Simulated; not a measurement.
Charge transition levels of Te started on a Cl site in rocksalt LiCl

Supercell of 64 atoms (a = 10.133 Å, b = 10.133 Å, c = 10.133 Å, α = 90.00°, β = 90.00°, γ = 90.00°), the single k point (¼, ¼, ¼) without its symmetry partners, the program with PAW and plane waves, without spin–orbit coupling. Each charge state was relaxed with PBEsol; where several starts ran, each row takes the lowest. The valence top and gap of the host come from its small cell on a dense mesh, with the band extrema sought between the mesh points, lined up by the mean potential. Energies hold the monopole and alignment terms (assumed dielectric constant 11) and put the Fermi level at the host's valence top.

PBEsol (host gap 6.34 eV):

```csv
charge,energy less that of q = 0 (eV),moment (μB),nearest atoms to the placed atom or the middle of the vacant sites (Å)
0,0.000,1.0,"Li 2.68, Li 2.68, Li 2.73, Li 2.73, Li 2.73, Li 2.73"
−1,2.565,0 (no spin),"Li 2.61, Li 2.61, Li 2.61, Li 2.61, Li 2.61, Li 2.61"
```

(1) Where do the PBEsol transition levels lie? A level (q/q′) is [E(q′) − E(q)]/(q − q′).

Semilocal functionals tend to spread a hole or an electron that a hybrid traps.

Answers

(1) Among the charges computed, from the valence top: (0/−1) at 2.56 eV.

Te on the Cl site acts as a deep acceptor: its (0/−1) level lies 2.56 eV above the valence top, somewhat below the middle of the gap, so it can trap a hole but won't supply free ones thermally. Te is less electronegative than Cl, and its 5p states lie above the Cl 3p states that form the valence band. The neutral centre, with a moment of 1.0 μB, is best read as Te⁻ with a hole in the 5p shell. The added electron fills that shell to give Te²⁻, whose stronger attraction for Li⁺ explains why all six listed Li distances shorten to 2.61 Å. The slight spread of distances in the neutral state suggests a Jahn–Teller distortion of the p⁵ shell, though the distances alone don't identify the orbital that holds the hole. With the level this far above the valence top, Te might also give up a second electron at low Fermi levels, so the neutral state's range of stability remains open without the +1 state.

Wall-clock times: PBEsol single point (6 runs), 0.3 to 16 s each on 7 to 8 threads, plus one NVIDIA GB300 GPU for 3 of the runs; PBEsol relaxation (2 runs, 64 atoms), 2.9 to 5.7 s each on one NVIDIA GB200 GPU, with 8 threads. They ran on 7 to 8 threads of Arm Neoverse V2 (where recorded), plus one NVIDIA GB200 or GB300 GPU for 5 of the runs. The times give a sense of scale, and aren't a controlled comparison. Some machines were shared, so the times are rough. The program was a development build.
